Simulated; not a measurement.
**Two states of BaFe2Si2**

```xyz
5
Lattice="0.1291 4.6285 0.1502 4.4656 0.1291 -0.0135 2.3134 2.1996 -5.1491" Properties=species:S:1:pos:R:3 pbc="T T T"
Ba    4.5964    4.5013   -0.1095
Fe    2.4155    4.6672   -2.6636
Fe    4.4749    2.3858   -2.4571
Si    2.3358    2.2210   -0.9617
Si    4.6741    4.6147   -4.0290
```

Level: PBEsol; 420 eV; 4×5×4 Γ-centred mesh; gaussian occupations (width 0.1134 eV); the program, fixed geometry.

State A: Fe2 along (-0.15, 0.97, -0.18), Fe3 along (0.16, -0.97, 0.20) (spinors with spin-orbit coupling). State B: Fe2 along (-0.77, 0.51, -0.38), Fe3 along (-0.77, 0.52, -0.36) (spinors with spin-orbit coupling).

Task: Which state is lower, and how do they differ?

Result: State B is lower by 15.6 meV an atom at zero smearing.

```tsv
state	free energy (meV/atom)	largest moment in a small sphere (μB)	net moment (μB/cell)	gap on mesh (eV)	pressure (GPa)	largest force (eV/Å)
A	15.5	2.67	0.09	metal	-6.5	5.56
B	0.0	2.67	5.54	metal	-6.3	5.13
```

Origin: a cell with some sites substituted, so it need not be a known compound. Caveats: the k mesh is coarse if the cell is a metal; atoms or cell far from equilibrium; the SCF threshold is loose for a stress.

Cost: of two timed runs behind this (inputs of 5 atoms), the shorter needed 4.3 min of wall time and the longer 4.8 min, on 2 threads (processor not recorded). The program was a development build.
